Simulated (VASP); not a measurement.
# Ge: relaxed cell and band gap, by functional

Ge, Fd-3m (no. 227), 2 atoms in the cell.

| Functional | Volume (Å³/atom) | Change from the starting volume (fraction) | Gap, path and mesh (eV) | Time (s) |
|---|---|---|---|---|
| rev-vdW-DF2 | 23.50 | 0.038 | 0.00 | 142 |
| vdW-DF-cx | 22.95 | 0.014 | 0.00 | 312 |
| vdW-DF3-opt1 | 23.04 | 0.018 | 0.00 | 402 |
| vdW-DF3-opt2 | 23.40 | 0.034 | 0.00 | 393 |

Limits: A zero gap at this level doesn't show that the crystal is a metal.

## Input of the first row

INCAR.step1:
```
  AGGAC = 0.0
  ALGO = Normal
  EDIFF = 1E-7
  EDIFFG = -0.002
  ENCUT = 600
  GGA = MK
  GGA_COMPAT = F
  IBRION = 2
  ISIF = 3
  ISMEAR = 0
  KPAR = 4
  LASPH = T
  LCHARG = F
  LREAL = F
  LUSE_VDW = T
  LWAVE = F
  NELM = 150
  NSW = 60
  PARAM1 = 0.1234568
  PARAM2 = 0.7114
  PREC = Accurate
  SIGMA = 0.02
  ZAB_VDW = -1.8867
```

INCAR.step2, as INCAR.step1 but for:
```
- NSW = 60
+ NSW = 40
```

INCAR.step3, as INCAR.step2 but for:
```
- EDIFFG = -0.002
- IBRION = 2
- ISIF = 3
- NSW = 40
+ ISIF = 2
+ NBANDS = 21
```

KPOINTS:
```
k-points
0
Gamma
  6 6 6
```

KPOINTS_OPT:
```
path GXWKGLUWLK,UX
8
line-mode
reciprocal
 0.0000000000  0.0000000000  0.0000000000  G
 0.5000000000  0.0000000000  0.5000000000  X

 0.5000000000  0.0000000000  0.5000000000  X
 0.5000000000  0.2500000000  0.7500000000  W

 0.5000000000  0.2500000000  0.7500000000  W
 0.3750000000  0.3750000000  0.7500000000  K

 0.3750000000  0.3750000000  0.7500000000  K
 0.0000000000  0.0000000000  0.0000000000  G

 0.0000000000  0.0000000000  0.0000000000  G
 0.5000000000  0.5000000000  0.5000000000  L

 0.5000000000  0.5000000000  0.5000000000  L
 0.6250000000  0.2500000000  0.6250000000  U

 0.6250000000  0.2500000000  0.6250000000  U
 0.5000000000  0.2500000000  0.7500000000  W

 0.5000000000  0.2500000000  0.7500000000  W
 0.5000000000  0.5000000000  0.5000000000  L

 0.5000000000  0.5000000000  0.5000000000  L
 0.3750000000  0.3750000000  0.7500000000  K

 0.6250000000  0.2500000000  0.6250000000  U
 0.5000000000  0.0000000000  0.5000000000  X
```

POSCAR.step1:
```
Ge
1.0
    0.0000000000      2.8289100000      2.8289100000
    2.8289100000      0.0000000000      2.8289100000
    2.8289100000      2.8289100000      0.0000000000
Ge
2
Direct
    0.7500000000      0.7500000000      0.7500000000
    0.5000000000      0.5000000000      0.5000000000
```

Commands (each step's output is kept before the next begins):
```
cat potpaw_PBE.64/Ge_d/POTCAR > POTCAR
cp INCAR.step1 INCAR
cp POSCAR.step1 POSCAR
mpirun -np 4 vasp_std > vasp.out
cp CONTCAR POSCAR
rm WAVECAR CHG
cp INCAR.step2 INCAR
mpirun -np 4 vasp_std > vasp.out
cp CONTCAR POSCAR
rm WAVECAR CHG
cp INCAR.step3 INCAR
mpirun -np 4 vasp_std > vasp.out
```

Changes of the last row against the first:
```
(all steps)
- PARAM2 = 0.7114
+ PARAM2 = 0.58
+ IVDW_NL = 4
```

VASP 6.6.1 took 142 s on 4 cores (Intel Xeon 6975P-C (Granite Rapids)), a shared host.
